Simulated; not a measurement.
Theory: DFT PBE, scalar-relativistic, plane waves, PAW. Settings: cutoff 420 eV, Γ-centred meshes spaced at most about 0.3 Å⁻¹, and about 0.25 Å⁻¹ or finer for metals (2π included), Gaussian smearing. No spin polarisation.

Each guess is relaxed in cell and atoms at zero pressure, on a coarse mesh first where it starts far from rest and then on a converged one. The steps can't lower the symmetry of the start, but it can rise. Energies are static (0 K, no zero-point motion).

Two unrelaxed guesses for MgPbBr3:

A.

```
Mg Pb Br
1.0
     5.61627    0.00000    0.00000
    -2.80813    4.86383    0.00000
     0.00000    0.00000    5.94345
Mg Pb Br
1 1 3
Cartesian
  0.0000 0.0000 0.0000
  0.0000 0.0000 2.9717
  2.8081 0.0000 0.0000
  -1.4041 2.4319 0.0000
  1.4041 2.4319 0.0000
```

B.

```
Mg Pb Br
1.0
     5.14803    0.00000    0.00000
     0.00000    5.14803    0.00000
     0.00000    0.00000    5.14803
Mg Pb Br
1 1 3
Cartesian
  2.5740 2.5740 2.5740
  0.0000 0.0000 0.0000
  0.0000 2.5740 2.5740
  2.5740 0.0000 2.5740
  2.5740 2.5740 0.0000
```

Task: Do they relax into the same structure? If not, which is lower?

Result: No. B ends lower, by 0.82 eV/atom. A: P6/mmm at 32.5 Å³/atom → P6/mmm at 39.6 Å³/atom; B: Pm-3m at 27.3 Å³/atom → Pm-3m (cubic perovskite type) at 29.4 Å³/atom. Counting Br atoms around Mg and Pb (those within 1.25 times the shortest such distance or 1.15 times the sum of covalent radii; the shortest distance is added where it is long for a bond), the end of A has Mg 6 from 3.2 Å, Pb 12 from 4.3 Å and the end of B has Mg 6, Pb 12 from 3.7 Å. End of A. Conventional cell: a = 6.350 Å, c = 5.671 Å. Mg is surrounded by 2 Pb at 2.84 Å and 6 Br at 3.18 Å; Pb is surrounded by 2 Mg at 2.84 Å; around Br lie 4 Br at 3.18 Å and 2 Mg at 3.18 Å. End of B. Conventional cell: a = 5.280 Å. Around Mg lie 6 Br at 2.64 Å; Pb is surrounded by 12 Br at 3.73 Å (long contacts); Br has 2 Mg at 2.64 Å, 4 Pb at 3.73 Å and 8 Br at 3.73 Å.

Ends held by symmetry can be saddle points. These runs have no spin–orbit coupling, which can matter for Pb. In Pm-3m, P6/mmm an odd number of electrons in the primitive cell allows no gap without spin; a larger cell or a magnetic state could open one.
